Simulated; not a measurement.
All numbers below come from an electronic-structure code, DFT PBE, scalar-relativistic, plane waves, PAW. All cells share a 420 eV cutoff and Γ-centred k meshes spaced at most about 0.3 Å⁻¹ (about 0.25 or finer for metals, 2π included). No spin polarisation.

Each guess is relaxed in cell and atoms at zero pressure, on a coarse mesh first where it starts far from rest and then on a converged one. The steps can't lower the symmetry of the start, but it can rise. Energies are static (0 K, no zero-point motion).

Two unrelaxed guesses for Hf₂SeS₃:

A.

```yaml
crystal:
  lattice:
    - [3.99102, 0.00000, 0.00000]
    - [0.00000, 3.99102, 0.00000]
    - [0.00000, 0.00000, 9.39345]
  atoms:
    - { symbol: Hf, position: [0.50000, 0.00000, 0.14331] }
    - { symbol: Hf, position: [0.00000, 0.50000, 0.85669] }
    - { symbol: Se, position: [0.50000, 0.50000, 0.50000] }
    - { symbol: S, position: [0.00000, 0.00000, 0.29334] }
    - { symbol: S, position: [0.00000, 0.00000, 0.70666] }
    - { symbol: S, position: [0.50000, 0.50000, 0.00000] }
```

B.

```yaml
crystal:
  lattice:
    - [4.33759, 0.00000, 0.00000]
    - [-2.16879, 3.75646, 0.00000]
    - [0.00000, 0.00000, 7.85452]
  atoms:
    - { symbol: Hf, position: [0.66667, 0.33333, 0.67866] }
    - { symbol: Hf, position: [0.33333, 0.66667, 0.32134] }
    - { symbol: Se, position: [0.00000, 0.00000, 0.00000] }
    - { symbol: S, position: [0.00000, 0.00000, 0.50000] }
    - { symbol: S, position: [0.66667, 0.33333, 0.35725] }
    - { symbol: S, position: [0.33333, 0.66667, 0.64275] }
```

Question: Where do they end, and which end is lower?

Answer: A ends lower, by 123 meV/atom. A: P-4m2 at 24.9 Å³/atom → P-4m2 at 24.0 Å³/atom; B: P-3m1 at 21.3 Å³/atom → P-3m1 at 19.6 Å³/atom. Counting S or Se atoms around Hf (for each partner element, those within 1.25 times its shortest distance or 1.15 times the sum of covalent radii, where it is the nearest in units of that sum or under 1.3; a plus sign parts groups by distance over the sum of covalent radii), the end of A has Hf 2+4 and the end of B has Hf 10. End of A. Conventional cell: a = 4.599 Å, c = 6.798 Å. Hf is surrounded by 2 S at 2.33 Å, 2 S at 2.73 Å and 2 Se at 3.00 Å; around Se lie 4 Hf at 3.00 Å, 2 S at 3.40 Å and 8 S at 3.61 Å; S on a site of symmetry 2mm is surrounded by 2 Hf at 2.33 Å, 1 S at 3.16 Å and 4 Se at 3.61 Å; 1 more site not described. End of B. Conventional cell: a = 4.477 Å, c = 6.780 Å. Hf has 4 S at 2.58 Å, 3 S at 2.89 Å and 3 Se at 3.33 Å; Se has 8 S at 3.33–3.39 Å and 6 Hf at 3.33 Å; around S on a site of symmetry -3m lie 6 Hf at 2.89 Å, 6 S at 2.89 Å and 2 Se at 3.39 Å; 1 more site not described.

Ends held by symmetry can be saddle points. These runs have no spin–orbit coupling, which can matter for Hf.
